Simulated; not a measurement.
## Structure search for Ti3Si4Ni

Computed with DFT PBE, scalar-relativistic, plane waves, PAW. Settings: cutoff 420 eV, Γ-centred meshes spaced at most about 0.3 Å⁻¹, and about 0.25 Å⁻¹ or finer for metals (2π included), Gaussian smearing. No spin polarisation.

Formation energies are uncorrected and refer to the elements' standard structures at the same level.

Temperature and zero-point effects are left out. Only the structures computed here compete, so a lower one can exist.

Invented guesses were relaxed alike, and ends that match in structure were merged. ΔE counts from the first row. Coordination counts Si atoms around Ni and Ti (those within 1.25 times the shortest such distance or 1.15 times the sum of covalent radii; a plus sign parts nearer from farther groups; a slash parts the counts of unlike sites). The ends were matched against large subsets of the Crystallography Open Database and the Materials Project, so a missing match doesn't prove that a structure is unreported.

```csv
#,reached from,type and space group,atoms,Å³/atom,coordination,ΔE (meV/atom),gap on mesh (eV),in databases
1,Ti/Ni ordered on a cell of TiSi,Pmm2 (No. 25),8,14.3,"Ti 6/8, Ni 6",0,0.00,no match
2,Ti/Ni ordered on a cell of SiNi,Pmm2 (No. 25),8,14.2,"Ti 6, Ni 5+1",47,0.00,no match
3,"Ti/Ni ordered on a cell of SiNi, changed on relaxing",P4mm (No. 99),8,14.2,"Ti 6, Ni 6",89,0.00,no match
```

The lowest: Space group Pmm2 (No. 25), orthorhombic, a = 3.643 Å, b = 6.834 Å, c = 4.597 Å. Ti on its first site is surrounded by 6 Si at 2.57–2.65 Å, 4 Ni at 2.86–3.01 Å and 2 Si at 2.88 Å; Ti on its second site has 4 Si at 2.67 Å, 4 Si at 2.86–2.90 Å and 4 Ti at 2.90–2.97 Å; Ti on its third site has 6 Si at 2.52–2.62 Å and 4 Ti at 2.90–2.97 Å; around Si on its first site lie 2 Ni at 2.38 Å, 2 Si at 2.54 Å, 4 Ti at 2.62–2.67 Å, 1 Ti at 2.88 Å and 1 Si at 3.07 Å; around Ni lie 6 Si at 2.38–2.41 Å and 4 Ti at 2.86–3.01 Å; 1 more site not described. Its energy over the elements is −0.47 eV/atom. It lies below the elements, which doesn't yet make it stable against other compounds or structures. An observed structure of this formula, if there is one, may be missing.

```
CELL_PARAMETERS angstrom
3.64328 0.00000 0.00000
0.00000 6.83407 0.00000
0.00000 0.00000 4.59716
ATOMIC_POSITIONS crystal
Ti 0.00000 0.50000 0.13127
Ti 0.50000 0.00000 0.48992
Ti 0.00000 0.00000 0.00000
Si 0.00000 0.72459 0.60210
Si 0.00000 0.27541 0.60210
Si 0.50000 0.25391 0.98489
Si 0.50000 0.74609 0.98489
Ni 0.50000 0.50000 0.61083
```

The second: Space group Pmm2 (No. 25), orthorhombic, a = 3.400 Å, b = 6.324 Å, c = 5.273 Å. Around Ti on a site of symmetry mm2 lie 6 Si at 2.62–2.69 Å, 4 Ti at 2.75 Å, 2 Ni at 3.17 Å and 2 Ti at 3.40 Å; Ti on a site of symmetry m has 6 Si at 2.59–2.68 Å, 2 Ti at 2.75 Å, 2 Ni at 2.78 Å, 1 Ti at 3.00 Å and 3 Ti at 3.32–3.40 Å; Si on a site of symmetry mm2 has 6 Ti at 2.62–2.68 Å, 4 Si at 2.77 Å, 2 Si at 3.16 Å and 2 Si at 3.40 Å; Ni has 5 Si at 2.41–2.48 Å, 4 Ti at 2.78 Å, 1 Si at 2.86 Å and 2 Ti at 3.17 Å; 2 more sites not described. Counting Si atoms around Ni and Ti, the first has Ti 6/8, Ni 6 and the second has Ti 6, Ni 5+1. The first holds Si–Si chains (shortest 2.54 Å); in the second the shortest Si–Si distance is 2.65 Å, near bonding range too. Cells relaxed within their symmetry can be saddle points. Some structure types and database cells were kept out of the candidates from the start, so a known form may be missing.
